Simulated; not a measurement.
Input

```yaml
crystal:
  lattice:
    - [0.0, 3.2283195042, 3.2283195042]
    - [3.2283195042, 0.0, 3.2283195042]
    - [3.2283195042, 3.2283195042, 0.0]
  atoms:
    - { symbol: K, position: [0.0, 0.0, 0.0] }
hamiltonian:
  xc: lda
  pseudopotentials:
    kind: paw
    paw:
      K: "pseudopotentials/K.paw"
basis:
  ecutwfc: 420
  fft_grid_basis: typed
kpoints:
  mp_grid: { grid: [10, 10, 10], shift: [0, 0, 0] }
magnetization:
  spin_polarized: false
scf:
  occupations: { method: fermi_dirac, width: 0.1 }
  lower_state_search: "off"
output:
  stress: true
  write_density: true
  write_potential: true
  elf: true
  volumetric_format: npy
```

and its output:

```
Warning: the record states the generating functional pbe (its physics header spells it `PBE`), which answers neither for hamiltonian.xc's functional nor for the lda family's — results may be inconsistent (PPs are generated against a specific XC)
Engine: dft, aarch64-unknown-linux-gnu
Pseudopotentials: kind: paw
Pseudopotential: K, paw, valence charge 9, recommended cutoff 420 eV (normal) 
Functional definition: SPW92
  exchange = slater_x
  correlation = pw_c
Crystal: 1 atoms, lattice volume = 67.291 Å³
Basis set: ecut = 420 eV, 1363 PW (Γ)
Bands: 9, of which v1, the nominal top of the filled ones, is band 5 counted from 1 (4 counted from 0)
Symmetry: 48 space group operations
Space group: Fm-3m (ITA 225), of the structure as read, at distance tolerance 4.1e-5 Å
k-points: 47 of 1000
Non-local potential: K, projectors of the file, l = 0: 3, l = 1: 2, l = 2: 2
PAW form: soft (Blöchl's): semilocal exchange-correlation on the pseudo side does not see the compensation charge
PAW frozen core: K, regenerated for the run's functional, and the local potential with it (the file was generated under x = pbe(κ = 0.804, μ = 0.2195149727645171), c = pbe(β = 0.06672455060314922))
PAW one-centre angular grid: K, 110 points (default); XC on 64 Gauss nodes
Initial density: superposition of atomic densities (neutral atoms: chi_scale 0, normalization atom), corrected by the library's trained network
Initial wavefunctions: pseudopotential atomic-orbital guess
Functional: x = slater, c = lda
SCF iter   1: F=—  HF=-1496.262584 eV  |F-HF|=—  |Δ(HF+E_count)|=         —  Δρ=3.33e-3  dr2=2.44e-3  ethr=1.77e-3  ⟨swp⟩=5.0  Hψ=3060  notcnv=0
SCF iter   2: F=—  HF=-1496.261973 eV  |F-HF|=—  |Δ(HF+E_count)|=   6.11e-4  Δρ=1.82e-3  dr2=7.55e-4  ethr=2.71e-5  ⟨swp⟩=1.2  Hψ=828  notcnv=0
SCF iter   3: F=—  HF=-1496.261976 eV  |F-HF|=—  |Δ(HF+E_count)|=   2.45e-6  Δρ=2.15e-4  dr2=4.38e-5  ethr=8.38e-6  ⟨swp⟩=1.0  Hψ=423  notcnv=0
SCF iter   4: F=—  HF=-1496.261985 eV  |F-HF|=—  |Δ(HF+E_count)|=   9.45e-6  Δρ=1.08e-4  dr2=1.22e-5  ethr=4.86e-7  ⟨swp⟩=2.0  Hψ=638  notcnv=0
SCF iter   5: F=—  HF=-1496.261992 eV  |F-HF|=—  |Δ(HF+E_count)|=   6.92e-6  Δρ=5.20e-5  dr2=1.77e-6  ethr=1.36e-7  ⟨swp⟩=2.6  Hψ=652  notcnv=0
SCF iter   6: F=-1496.261992 eV  HF=-1496.261992 eV  |F-HF|=2.76e-9  |Δ(HF+E_count)|=   4.54e-7  Δρ=1.06e-5  dr2=3.88e-8  ethr=1.11e-9  ⟨swp⟩=5.4  Hψ=2201  notcnv=0
SCF 1 converged in 6 iterations: F = -1496.261992 eV  dr2 = 3.88e-8
SCF converged after 6 iterations
Free energy (F): -1496.261992 eV
Harris-Foulkes:  -1496.261992 eV  (|F-HF|=2.76e-9)
Internal energy: -1496.237518 eV  (E = F + TS)
E sigma→0 (E₀):  -1496.249755 eV
Entropy (-TS):   -0.024474 eV (-24.474 meV/atom)
Fermi energy:    1.919979 eV
--- Per-component energies (eV) ---
  E_band       = -139.961915
  E_kinetic    = 251.820948
  E_local      = -736.177185  (includes V_loc(G=0)·N_el)
  E_nonlocal   = 15.759669
  E_hartree    = 260.327127
  E_xc         = -131.376150
  E_vxc        = -161.438502  (∫ρ·V_xc dr)
  E_paw        = -742.729054  (= ΣΔE_a)
  E_vpaw       = -30.581049  (= ΣTr[D̂ρ^β])
  E_aug_tail   = -0.000003  (compensation charges beyond the density's cutoff)
  E_ewald      = -414.120369
  E_core_change = 0.257500  (= ΣΔE_core)
  E_smearing   = -0.024474  (= −TS)
  E_closure    = 0.000000  (closes the sum)
  Σ components = -1496.261992   (vs F -1496.261992, Δ=0.00e0)
--- Stress (GPa, compression-positive) ---
       -0.173665      -0.000000      -0.000000
        0.000000      -0.173665      -0.000000
       -0.000000       0.000000      -0.173665
  P = ⅓ Tr σ = -0.1737 GPa (-1.737 kbar)
--- Band table (eV; the first three rows and the last of 47) ---
  k-point 0: bands = ["-29.8764", "-13.5110", "-13.5110", "-13.5110", "-0.3608", "6.1043", "6.1043", "6.1043", "7.3722"]
  k-point 1: bands = ["-29.8758", "-13.5202", "-13.5122", "-13.5122", "-0.2338", "5.7992", "6.1541", "6.1541", "7.2748"]
  k-point 2: bands = ["-29.8743", "-13.5442", "-13.5155", "-13.5155", "0.1379", "5.1060", "6.2106", "6.2106", "7.1888"]
  k-point 46: bands = ["-29.8683", "-13.5813", "-13.5644", "-13.5463", "3.2921", "3.6184", "3.8379", "5.1844", "7.8439"]
```

The run behind this took 1.2 s of wall time on 2 threads of Arm Neoverse V1. The host was shared with other jobs. The program was a development build.
